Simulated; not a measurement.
**Structures of RbRe: which is lowest?**

Plane-wave DFT with scalar-relativistic PAW potentials, cutoff 420 eV, Γ-centred meshes chosen by cell and gap, Gaussian smearing with energies taken to zero width. Every cell was relaxed (cell and atoms) in a run of its own, within the symmetry of its start. Functional: PBE.

Relaxed structures (starts from databases or built by putting these elements on another compound's sites):
A. Pmma, 4 atoms in the computed cell, a = 3.999 Å, b = 2.997 Å, c = 11.170 Å; sites (symmetry × multiplicity) Rb mm2 × 2, Re mm2 × 2; start: built
B. Pnma, 8 atoms in the computed cell, a = 11.006 Å, b = 3.544 Å, c = 7.555 Å; sites (symmetry × multiplicity) Rb .m. × 4, Re .m. × 4; start: built

Question: Rank them by energy. Could pressure change the order?

Answer:
```tsv
structure	group	E − E(lowest) (meV/atom)	V (Å³/atom)	gap on mesh (eV)
A	Pmma	0.0	33.48	0.00
B	Pnma	77	36.84	0.00
```

A is lowest, 77 meV/atom under B. The lowest is also the densest of these, so pressure wouldn't bring one of the others in at first order. Other structures may lie lower than all of these, and vibrations aren't counted.

Spin-orbit coupling is left out, which matters for the bands of heavy elements.

Of two timed runs behind this (PBE cell relaxation; inputs of 4 to 8 atoms), the shorter took 1.7 min of wall time and the longer 3.6 min, on one thread of Intel Xeon 6975P-C (Granite Rapids). The hosts were shared, so the times are rough. The program was a development build.
